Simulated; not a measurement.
**ThP (rocksalt): equation of state**

Aim: the bulk modulus of ThP (rocksalt) from energies at several volumes around the relaxed one.

Method: DFT HSE06, scalar-relativistic, plane waves, PAW.

### 1 The starting structure

It takes space group Fm-3m (No. 225, cubic). Conventional cell: a = 5.842 Å, b = 5.842 Å, c = 5.842 Å, α = 90.00°, β = 90.00°, γ = 90.00°. Around Th (site symmetry m-3m) lie 6 P at 2.92 Å. P (site symmetry m-3m) has 6 Th at 2.92 Å as nearest neighbours.

Structure file:

```cif
data_structure
_symmetry_space_group_name_H-M 'Fm-3m'
_symmetry_Int_Tables_number 225
_cell_length_a 5.8416
_cell_length_b 5.8416
_cell_length_c 5.8416
_cell_angle_alpha 90.000
_cell_angle_beta 90.000
_cell_angle_gamma 90.000
_cell_volume 199.34
loop_
_atom_site_label
_atom_site_type_symbol
_atom_site_symmetry_multiplicity
_atom_site_Wyckoff_symbol
_atom_site_fract_x
_atom_site_fract_y
_atom_site_fract_z
_atom_site_occupancy
Th1 Th 4 b 0.50000 0.00000 0.00000 1
P1 P 4 a 0.00000 0.00000 0.00000 1
```

An earlier run on this cell at HSE06 gave -0.24 GPa at 24.917 Å³/atom (6×6×6 mesh).

Volume factors to run: 0.980, 1.020, 0.960, 1.040.

### 2 At 0.980 of the relaxed volume

File input.yaml:

```yaml
crystal:
  lattice:
    - [0.0, 2.9011839051, 2.9011839051]
    - [2.9011839051, 0.0, 2.9011839051]
    - [2.9011839051, 2.9011839051, 0.0]
  atoms:
    - { symbol: Th, position: [0.5, 0.5, 0.5] }
    - { symbol: P, position: [0.0, 0.0, 0.0] }
basis:
  ecutwfc: 420
  ecutrho_ratio: 4
kpoints:
  mp_grid: { grid: [6, 6, 6] }
hamiltonian:
  xc: hse06
scf:
  occupations: { method: gaussian, width: 0.05 }
output:
  forces: true
  stress: true
  eigenvalues: true
```

On the command line:

```sh
> dft run input.yaml --threads 4 --pin off --max-ram 8192MiB --backend cpu --events-out ev --progress --plain --runs-dir out
```

Standard output, cut to the lines that bear on the results:

```text
Warning: output.stress: scf.convergence.dr2_threshold = 1e-7 eV (the SCF's general default) is looser than the 2e-10 eV advised for a printed stress (1e-10 eV for each atom of the cell: 2). What an SCF threshold leaves in a stress goes as its square root, and in the free energy as the [...]
Warning: output.stress: scf.exx.energy_threshold = 1e-6 eV is looser than the 2e-8 eV advised for a stress under a hybrid functional (1e-8 eV for each atom of the cell: 2). Every SCF of the exchange loop can meet its threshold on dr2 while the loop round them stops early: no threshold on [...]
Warning: RAYON_NUM_THREADS=4 ignored (pool sized by the plan → 4); use --threads N
[...]
Pseudopotentials: kind: paw
Pseudopotential: Th, paw, valence charge 12, recommended cutoff 420 eV (normal), Th.paw
Pseudopotential: P, paw, valence charge 5, recommended cutoff 420 eV (normal), P.paw
Functional definition: HSE06
[...]
Crystal: 2 atoms, lattice volume = 48.838 Å³
Basis set: ecut = 420 eV, 941 PW (Γ), exchange–correlation on 60×60×60 points (8 copies of the dense FFT grid, shifted against one another)
Bands: 13, of which v1, the nominal top of the filled ones, is band 9 counted from 1 (8 counted from 0)
Symmetry: 48 space group operations
Space group: Fm-3m (ITA 225), of the structure as read, at distance tolerance 3.7e-5 Å
k-points: 16 of 216
[...]
SCF iter   1: F=—  HF=-13992.489987 eV  |F-HF|=—  |Δ(HF+E_count)|=         —  Δρ=1.81e-3  dr2=1.31e-3  ethr=1.77e-3  ⟨swp⟩=6.0  Hψ=1062  notcnv=0
[...]
Frozen-core exchange: fock
[...]
SCF 2 stopped early in 7 iterations: F = -13995.570145 eV  dr2 = 3.95e-7
hybrid outer 1: dexx = +1.326e-2 eV, tail = 1.65e-5 eV
[...]
Frozen-core exchange: fock
[...]
SCF iter   4: F=-13995.570255 eV  HF=-13995.570255 eV  |F-HF|=2.42e-9  |Δ(HF+E_count)|=   2.68e-8  Δρ=1.93e-6  dr2=3.03e-9  ethr=3.61e-10  ⟨swp⟩=4.6  Hψ=592  notcnv=0  defer=3
[...]
hybrid outer 2: dexx = +4.784e-7 eV, tail = 9.31e-9 eV, Δε = 2.78e-3 eV (about 7.27e-5 eV left of the loop's levels)
hybrid SCF converged: 2 outer / 11 inner (+8 warm-up), last move |dexx| = 4.78e-7 eV, tail = 9.31e-9 eV
Stability not checked: this state was not tested for a lower state beside it, because the functional holds exact exchange (a hybrid, or Hartree-Fock), whose exchange loop this test does not read (fock_operator; see scf.lower_state_search)
Free energy (F): -13995.570255 eV
Frozen-core exchange: fock
[...]
E sigma→0 (E₀):  -13995.569818 eV
Entropy (-TS):   -0.000873 eV (-0.437 meV/atom)
Fermi energy:    13.661387 eV
[...]
--- Forces (eV/Å), atoms counted from 1 ---
  atom   1  Th     0.00000000     0.00000000    -0.00000000
  atom   2  P     -0.00000000    -0.00000000    -0.00000000
[...]
--- Stress (GPa, compression-positive) ---
        2.297800       0.000000      -0.000000
       -0.000000       2.297800      -0.000000
        0.000000      -0.000000       2.297800
  P = ⅓ Tr σ = 2.2978 GPa (22.978 kbar)
--- Band table (eV; the first three rows and the last of 16) ---
  k-point 0: bands = ["-29.0279", "-5.5015", "-5.5015", "-5.5015", "0.7403", "11.4244", "11.4244", "11.4244", "13.6490", "13.6490", "13.6490", "14.9350", "14.9350"]
[...]
```

Wall time 14 s (4 threads of Arm Neoverse V2, shared host); peak memory 1.4 GiB.

This gives: volume 24.419 Å³/atom, pressure 2.30 GPa, no gap.

### 3 Volume × 1.020

input.yaml, as its differences from that of step 2:

```diff
@@ -2,5 +2,5 @@
   lattice:
-    - [0.0, 2.9011839051, 2.9011839051]
-    - [2.9011839051, 0.0, 2.9011839051]
-    - [2.9011839051, 2.9011839051, 0.0]
+    - [0.0, 2.9401306183, 2.9401306183]
+    - [2.9401306183, 0.0, 2.9401306183]
+    - [2.9401306183, 2.9401306183, 0.0]
   atoms:
```

On the command line:

```sh
> dft run input.yaml --threads 4 --pin off --max-ram 8192MiB --backend cpu --events-out ev --progress --plain --runs-dir out
```

Standard output, cut to the lines that bear on the results:

```text
Warning: output.stress: scf.convergence.dr2_threshold = 1e-7 eV (the SCF's general default) is looser than the 2e-10 eV advised for a printed stress (1e-10 eV for each atom of the cell: 2). What an SCF threshold leaves in a stress goes as its square root, and in the free energy as the [...]
Warning: output.stress: scf.exx.energy_threshold = 1e-6 eV is looser than the 2e-8 eV advised for a stress under a hybrid functional (1e-8 eV for each atom of the cell: 2). Every SCF of the exchange loop can meet its threshold on dr2 while the loop round them stops early: no threshold on [...]
Warning: RAYON_NUM_THREADS=4 ignored (pool sized by the plan → 4); use --threads N
[...]
[... 4 set-up lines as earlier in the session ...]
[...]
Crystal: 2 atoms, lattice volume = 50.831 Å³
Basis set: ecut = 420 eV, 965 PW (Γ), exchange–correlation on 60×60×60 points (8 copies of the dense FFT grid, shifted against one another)
[...]
SCF iter   4: F=-13995.567700 eV  HF=-13995.567700 eV  |F-HF|=1.19e-9  |Δ(HF+E_count)|=   5.48e-9  Δρ=1.58e-6  dr2=2.01e-9  ethr=9.21e-11  ⟨swp⟩=4.5  Hψ=653  notcnv=0  defer=5
[...]
hybrid outer 2: dexx = +5.154e-7 eV, tail = 6.88e-9 eV, Δε = 2.76e-3 eV (about 6.21e-5 eV left of the loop's levels)
hybrid SCF converged: 2 outer / 11 inner (+10 warm-up), last move |dexx| = 5.15e-7 eV, tail = 6.88e-9 eV
Stability not checked: this state was not tested for a lower state beside it, because the functional holds exact exchange (a hybrid, or Hartree-Fock), whose exchange loop this test does not read (fock_operator; see scf.lower_state_search)
Free energy (F): -13995.567700 eV
Frozen-core exchange: fock
[...]
E sigma→0 (E₀):  -13995.567255 eV
Entropy (-TS):   -0.000891 eV (-0.446 meV/atom)
Fermi energy:    13.113093 eV
[...]
--- Forces (eV/Å), atoms counted from 1 ---
  atom   1  Th     0.00000000    -0.00000000    -0.00000000
  atom   2  P     -0.00000000     0.00000000    -0.00000000
[...]
--- Stress (GPa, compression-positive) ---
       -2.536738      -0.000000       0.000000
        0.000000      -2.536738       0.000000
       -0.000000      -0.000000      -2.536738
  P = ⅓ Tr σ = -2.5367 GPa (-25.367 kbar)
--- Band table (eV; the first three rows and the last of 16) ---
  k-point 0: bands = ["-29.7818", "-6.2460", "-6.2460", "-6.2460", "0.2825", "10.8666", "10.8666", "10.8666", "13.0985", "13.0985", "13.0985", "14.3152", "14.3152"]
[...]
```

Run time: 15 s. Hardware: 4 threads of Arm Neoverse V2, shared host; peak memory 1.6 GiB.

In short: volume 25.416 Å³/atom, pressure -2.54 GPa, a metal on this mesh.

### 4 Scaling the volume by 0.960

input.yaml, as its differences from that of step 3:

```diff
@@ -2,5 +2,5 @@
   lattice:
-    - [0.0, 2.9401306183, 2.9401306183]
-    - [2.9401306183, 0.0, 2.9401306183]
-    - [2.9401306183, 2.9401306183, 0.0]
+    - [0.0, 2.8813121588, 2.8813121588]
+    - [2.8813121588, 0.0, 2.8813121588]
+    - [2.8813121588, 2.8813121588, 0.0]
   atoms:
```

On the command line:

```sh
> dft run input.yaml --threads 4 --pin off --max-ram 8192MiB --backend cpu --events-out ev --progress --plain --runs-dir out
```

Standard output, cut to the lines that bear on the results:

```text
Warning: output.stress: scf.convergence.dr2_threshold = 1e-7 eV (the SCF's general default) is looser than the 2e-10 eV advised for a printed stress (1e-10 eV for each atom of the cell: 2). What an SCF threshold leaves in a stress goes as its square root, and in the free energy as the [...]
Warning: output.stress: scf.exx.energy_threshold = 1e-6 eV is looser than the 2e-8 eV advised for a stress under a hybrid functional (1e-8 eV for each atom of the cell: 2). Every SCF of the exchange loop can meet its threshold on dr2 while the loop round them stops early: no threshold on [...]
Warning: RAYON_NUM_THREADS=4 ignored (pool sized by the plan → 4); use --threads N
[...]
[... 4 set-up lines as earlier in the session ...]
[...]
Crystal: 2 atoms, lattice volume = 47.841 Å³
Basis set: ecut = 420 eV, 941 PW (Γ), exchange–correlation on 60×60×60 points (8 copies of the dense FFT grid, shifted against one another)
[...]
SCF iter   4: F=-13995.547285 eV  HF=-13995.547285 eV  |F-HF|=7.28e-12  |Δ(HF+E_count)|=   6.22e-9  Δρ=2.65e-7  dr2=4.25e-9  ethr=5.28e-12  ⟨swp⟩=4.5  Hψ=589  notcnv=0  defer=2
[...]
hybrid outer 2: dexx = +4.593e-7 eV, tail = 1.13e-8 eV, Δε = 2.88e-3 eV (about 8.28e-5 eV left of the loop's levels)
hybrid SCF converged: 2 outer / 11 inner (+7 warm-up), last move |dexx| = 4.59e-7 eV, tail = 1.13e-8 eV
Stability not checked: this state was not tested for a lower state beside it, because the functional holds exact exchange (a hybrid, or Hartree-Fock), whose exchange loop this test does not read (fock_operator; see scf.lower_state_search)
Free energy (F): -13995.547285 eV
Frozen-core exchange: fock
[...]
E sigma→0 (E₀):  -13995.546855 eV
Entropy (-TS):   -0.000860 eV (-0.430 meV/atom)
Fermi energy:    13.949693 eV
[...]
--- Forces (eV/Å), atoms counted from 1 ---
  atom   1  Th     0.00000000    -0.00000000    -0.00000000
  atom   2  P     -0.00000000    -0.00000000    -0.00000000
[...]
--- Stress (GPa, compression-positive) ---
        5.125478       0.000000       0.000000
        0.000000       5.125478       0.000000
        0.000000      -0.000000       5.125478
  P = ⅓ Tr σ = 5.1255 GPa (51.255 kbar)
--- Band table (eV; the first three rows and the last of 16) ---
  k-point 0: bands = ["-28.6326", "-5.1102", "-5.1102", "-5.1102", "0.9852", "11.7198", "11.7198", "11.7198", "13.9387", "13.9387", "13.9387", "15.2616", "15.2616"]
[...]
```

It took 14 s on 4 threads of Arm Neoverse V2, shared host; peak memory 1.4 GiB.

In short: volume 23.921 Å³/atom, pressure 5.13 GPa, metallic.

[end of part 1 of 2]
